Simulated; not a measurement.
## Al: rattling a relaxed structure

The cell was found from a structure generator's guess, not taken from experiment.

Level of theory: DFT PBE, scalar-relativistic, plane waves, PAW. Plane waves to 420 eV, a k mesh through Γ of 24×24×22 on the computed 1-atom cell and Gaussian smearing (0.10 eV); no spin polarisation.

The cell below (1 atom, space group I4/mmm (No. 139)) is relaxed within its symmetry.

```yaml
crystal:
  lattice:
    - [1.40646, -2.46024, -0.04686]
    - [1.40646, 2.46024, -0.04686]
    - [-1.32820, 0.00000, 2.50258]
  atoms:
    - { symbol: Al, position: [0.50000, 0.50000, 0.00000] }
```

For the test a repeat of it with 8 atoms (edges 5.63, 5.66, 5.67 Å) was strained at random (σ = 1.5 % a component), the atoms were moved at random (σ = 0.15 Å), and all was relaxed again on a coarse 6×4×6 mesh (in the run’s order of axes) with 0.20 eV smearing, with no symmetry imposed.

Problem. Is the structure stable against such a distortion?

Solution. It doesn't return. The energy falls by 90 meV/atom on that mesh, the volume changes by -3.1 %, and the end has space group Fm-3m (No. 225) at a loose tolerance. Relaxed again on a 26×26×26 mesh with 0.10 eV smearing, the new structure lies 74 meV/atom below the first (mesh in the axes of the run's cell; the cell below is made exact in the group named). Space group Fm-3m (No. 225), cubic, a = 4.041 Å. Al is surrounded by 12 Al at 2.86 Å.

```
Al
1.0
     0.00000    2.02071    2.02071
     2.02071    0.00000    2.02071
     2.02071    2.02071    0.00000
Al
1
Direct
  0.50000 0.50000 0.50000
```

Wall time of the runs, where recorded: PBE single point (8 atoms), 5.5 s; PBE cell relaxation (3 runs), 82 s to 3.2 min each. They ran on one thread of Arm Neoverse V2. Launch command: `dft run input.yaml --threads 1 --pin off --max-ram 2560MiB --backend cpu --events-out ev --progress --plain --runs-dir out`. The times give a sense of scale, and aren't a controlled comparison. The hosts were shared, so the times are rough. The program was a development build.
